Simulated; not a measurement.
Theory: DFT PBE, scalar-relativistic, plane waves, PAW. Several structures of Ge2Sb2O were relaxed, and the powder pattern of one of them was computed from 10° to 70° in 2θ (λ = 1.5406 Å; lines under 1 % are left out).

Cu Kα1 powder pattern (kinematic, no thermal factors).
```
2θ (°)  relative intensity
 22.20                   3
 26.77                  37
 29.04                  25
 33.56                   8
 35.05                 100
 43.44                  25
 45.28                   3
 47.28                  40
 52.82                   2
 53.39                   8
 55.17                   5
 56.45                   4
 57.53                   5
 59.23                   9
 60.19                  20
 64.55                   9
 66.14                   7
 67.54                   5
```

Question: Which structure gives it?
A. Space group P6/mmm (No. 191), hexagonal, a = 4.718 Å, c = 7.014 Å. Around Ge lie 3 O at 2.72 Å, 3 Ge at 2.72 Å and 6 Sb at 3.41 Å; Sb is surrounded by 1 O at 2.04 Å, 1 Sb at 2.93 Å and 6 Ge at 3.41 Å; around O lie 2 Sb at 2.04 Å and 6 Ge at 2.72 Å.
B. Space group P4/mmm (No. 123), tetragonal, a = 3.030 Å, c = 11.621 Å. Around Ge on its first site lie 2 Sb at 2.93 Å and 4 Ge at 3.03 Å; Sb is surrounded by 2 Ge at 2.88–2.93 Å and 4 Sb at 3.03 Å; around O lie 4 Ge at 2.14 Å; 1 more site not described.
C. Space group P-3m1 (No. 164), trigonal, a = 3.842 Å, c = 8.004 Å. Around Ge lie 3 Ge at 2.69 Å and 3 Sb at 2.89 Å; around Sb lie 3 O at 2.62 Å and 3 Ge at 2.89 Å; around O lie 6 Sb at 2.62 Å.
D. Space group I4/mmm (No. 139), tetragonal, a = 3.860 Å, c = 16.416 Å. Ge is surrounded by 4 Sb at 2.93 Å, 1 Sb at 3.14 Å and 4 Ge at 3.42 Å; around Sb lie 1 O at 2.00 Å, 4 Ge at 2.93 Å and 1 Ge at 3.14 Å; around O lie 2 Sb at 2.00 Å.

Answer: C. Its strongest line, at 2θ = 35.05°, has d = λ/(2 sin θ) = 2.558 Å and is the (1 0 2) reflection of the conventional P-3m1 cell with a = 3.842 Å, c = 8.004 Å. The others have their strongest lines at 33.7° (A); 29.5° (B); 32.8° (D).

The cells needn't be stable.
